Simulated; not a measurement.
## Two states of CrAuS2

```xyz
4
Lattice="1.7292 2.8646 0.0159 -1.7639 2.8846 0.0655 -1.8542 1.0648 7.2860" Properties=species:S:1:pos:R:3 pbc="T T T"
Au   -0.1187    3.9188    3.6839
Cr   -1.8737    3.0144    7.2900
S    -0.0963    3.8845    5.9857
S    -0.0329    3.8497    1.3711
```

Level: r2SCAN, with U_eff = 2.11 eV on Cr d (all-electron-ortho-atomic projectors); 500 eV; 6×6×3 (shifted by 0, 0, 0.5 steps) mesh; fermi-dirac occupations (width 0.1 eV); the program, fixed geometry.

State A: no moments (no spin polarisation). State B: Cr2 up (collinear spin).

**Question.** Compare the two self-consistent states.

**Answer.** State B is lower by 690.2 meV an atom at zero smearing; in free energy at this smearing B lies -679.4 meV an atom from A.

| state | free energy (meV/atom) | largest moment in a small sphere (μB) | net moment (μB/cell) | gap on mesh (eV) | pressure (GPa) | largest force (eV/Å) |
| --- | --- | --- | --- | --- | --- | --- |
| A | 679.4 | 0.00 | 0.00 | metal | -2.7 | 0.48 |
| B | 0.0 | 2.76 | 3.00 | 0.63 | 4.9 | 0.89 |

Origin: a strained cell with displaced atoms, so it need not be a known compound. Caveats: an odd or shifted mesh can miss the band edges, so this level's true gap may be smaller; no spin-orbit coupling, which can shift this gap by tenths of an eV; odd electron count without spin polarisation, so a magnetic state may lie lower; the k mesh is coarse if the cell is a metal.

Timing: of two timed runs behind this (inputs of 4 atoms), the shorter took 91 s of wall time and the longer 2.1 min, on one thread (processor not recorded). The program was a development build.
